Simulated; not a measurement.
S started on a Si site in diamond Si, 64 atoms, charge −1

All numbers come from an electronic-structure code (PAW, plane waves, no spin–orbit coupling) at the single k point (¼, ¼, ¼) without its symmetry partners. The atoms were relaxed with PBEsol in a fixed cell; other functionals are single points on those atoms unless said otherwise. The valence top and gap of the host come from its small cell on a dense mesh, with the band extrema sought between the mesh points, lined up by the mean potential, PBEsol gap 0.46 eV, r²SCAN gap 0.76 eV. The charge correction uses an assumed dielectric constant of 11.7.

Cell: a = 10.866 Å, b = 10.866 Å, c = 10.866 Å, α = 90.00°, β = 90.00°, γ = 90.00°.

Nearest atoms after relaxation, from the placed atom (for vacancies from the middle of the vacant sites): Si at 2.37 Å, Si at 2.44 Å, Si at 2.45 Å, Si at 2.49 Å.

Chemical potentials μ are those of reference phases of the elements at zero temperature by the same functional (the usual solids, diamond for C, grey Sn, and the molecules H2, N2, O2, F2, Cl2, Br2 and S8).

| functional | E(defect) − E(host) − Σ nμ + q·E_VBM (eV) | monopole (eV) | alignment (eV) | formation energy at E_F = VBM (eV) | moment (μB) | wall time, shared host |
| --- | --- | --- | --- | --- | --- | --- |
| PBEsol | 1.62 | 0.16 | -0.08 | 1.70 | 1.0 | 7.7 s on NVIDIA GB300 (relaxation) |
| r²SCAN | 2.34 | 0.16 | -0.08 | 2.42 | 1.0 | 8.2 s on NVIDIA GB300 |

(1) How does the monopole term follow by hand for this cubic cell?

r²SCAN one-electron levels near the gap (the ten most localised at most), from the host's valence top, not corrected for the charge's images:

```
level (eV)  spin  filling  atoms sharing it  element of the atom with most weight
      0.51    up     1.00              22.5                                spread
      0.55  down     1.00              24.0                                spread
      0.92    up     0.98              61.5                                spread
      1.00    up     0.02              63.0                                spread
      1.01  down     0.01              63.0                                spread
      1.04  down     0.00              62.3                                spread
```

The charge may sit partly in a band of the host, at the cell's one k point and not at the band edge; then the formation energy is too high and the charge correction doesn't apply as it stands.

One k point and a cell of this size can leave errors of several tenths of an eV in such numbers.

Answers

(1) q²·α·e²/(4πε₀)/(2εL) with the Madelung constant α = 2.837 and e²/4πε₀ = 14.40 eV·Å: 1 × 2.837 × 14.40 / (2 × 11.7 × 10.866) = 0.16 eV.

The calculation gives no sign of a bound acceptor state of substitutional sulfur. Sulfur has two more valence electrons than the silicon it replaces, and these fill the pair of levels at 0.51 and 0.55 eV, which suggests the antibonding a₁ donor state formed from S 3s and the neighbouring Si hybrids. The third electron enters a state shared by 61.5 atoms, so the moment of 1.0 μB belongs to a conduction-like carrier rather than to a spin localised on sulfur. This fits the well-known double-donor behaviour of sulfur in silicon, though the donor levels lie too near the conduction edge here to fix their depth.

All the listed S–Si distances are long for a normal single bond, as expected from the host's geometric constraint and antibonding occupation. Their inequality is not evidence of a Jahn–Teller distortion, since sampling one k point without its symmetry partners can itself produce unequal forces.
